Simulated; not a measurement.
Method: DFT PBE, scalar-relativistic, plane waves, PAW. All cells share a 420 eV cutoff and Γ-centred k meshes spaced at most about 0.3 Å⁻¹ (about 0.25 or finer for metals, 2π included). No spin polarisation.

Temperature and zero-point effects are left out.

Problem. Which of these relaxed structures of Si₄C is the lowest in energy?
1.

Space group C2/m (No. 12). a = 5.065 Å, b = 5.040 Å, c = 5.439 Å, α = 90.00°, β = 101.75°, γ = 90.00°
```tsv
atom	site	symmetry	x	y	z
Si	4i	m	0.6808	0.5000	0.7486
Si	4i	m	0.1793	0.5000	0.7017
C	2b	2/m	0.0000	0.5000	0.0000
```

2.

Space group Im-3m (No. 229). a = 5.156 Å, b = 5.156 Å, c = 5.156 Å, α = 90.00°, β = 90.00°, γ = 90.00°
```csv
atom,site,symmetry,x,y,z
Si,8c,.-3m,0.2500,0.2500,0.2500
C,2a,m-3m,0.0000,0.0000,0.0000
```

Solution. 1. The other, cell 2, lies 295 meV/atom higher. Counting Si atoms around C (those within 1.25 times the shortest such distance or 1.15 times the sum of covalent radii; the shortest distance is added where it is long for a bond): cell 1 has C 4; cell 2 has C 8 from 2.2 Å. Cell 1 holds Si–Si nets (shortest 2.50 Å); in cell 2 the shortest Si–Si distance is 2.58 Å, near bonding range too. Both come from invented guesses. The lowest form computed isn't among them: it has Si and C ordered on diamond sites, space group I4_1/a (No. 88), 15.9 Å³/atom and lies 0.57 eV/atom below the best shown. Even the lowest of the cells shown lies +0.67 eV/atom against the elements.

Cells relaxed within their symmetry can be saddle points. Some structure types and database cells were kept out of the candidates from the start, so a known form may be missing.
